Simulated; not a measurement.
**What DFT gives for CsCu$_{3}$S$_{2}$**

```
CELL_PARAMETERS angstrom
0.00000 3.97080 0.00000
7.46250 -1.98540 0.00000
3.18824 0.00000 -7.80087
ATOMIC_POSITIONS crystal
Cs 0.13540 0.27080 0.95740
Cs 0.86460 0.72920 0.04260
Cu 0.59420 0.18840 0.36230
Cu 0.40580 0.81160 0.63770
Cu 0.68900 0.37800 0.57050
Cu 0.31100 0.62200 0.42950
Cu 0.06090 0.12180 0.59680
Cu 0.93910 0.87820 0.40320
S 0.47700 0.95400 0.24850
S 0.52300 0.04600 0.75150
S 0.19210 0.38420 0.32470
S 0.80790 0.61580 0.67530
```

Level: PBE, no spin polarisation; 420 eV; 6×6×3 Γ-centred mesh; fermi-dirac occupations (width 0.1 eV); the program, fixed geometry.

**Stress.** The pressure is 1.2 GPa (compression positive), so with the atoms held at these fractions the cell would first expand. The principal stresses 0.1, 0.4, 3.0 GPa differ, so its shape would change too.
**Electronic structure.** The gap is 0.71 eV, direct at the points sampled.
**Charges.** Bader charges in e: Cs +0.74, Cu +0.35, S -0.91 to -0.87. In the mean Cs gives up most and S takes most.
**Forces.** The largest is on S9 (and as large on other atoms): 0.36 eV/Å, components (-0.01, 0.00, -0.36). It makes 69° with the line to a nearest neighbour, Cu3 at 2.29 Å.
**Contacts.** Cu–S at 2.26 Å: least valence density 0.55 e/Å³ and ELF 0.26 there. Cu–Cu at 2.64 Å: least valence density 0.21 e/Å³ and ELF 0.19 there. Cs–S at 3.34 Å: least valence density 0.11 e/Å³ and ELF 0.08 there, a closed-shell (ionic or weak) contact. Both are smooth PAW fields, read partly inside the augmentation spheres.
**Formation energy.** -0.44 eV an atom against the elements' usual phases (free molecules for gases, crystals otherwise, with no correction for O₂ or N₂), so it is bound against them; other compounds may still compete. Relaxing would lower it.

Origin: a known structure type with other elements, at an estimated volume, so it need not be a known compound.

The run behind this (12 atoms in its input) took 2.2 min (wall time) on one thread (processor not recorded). The program was a development build.
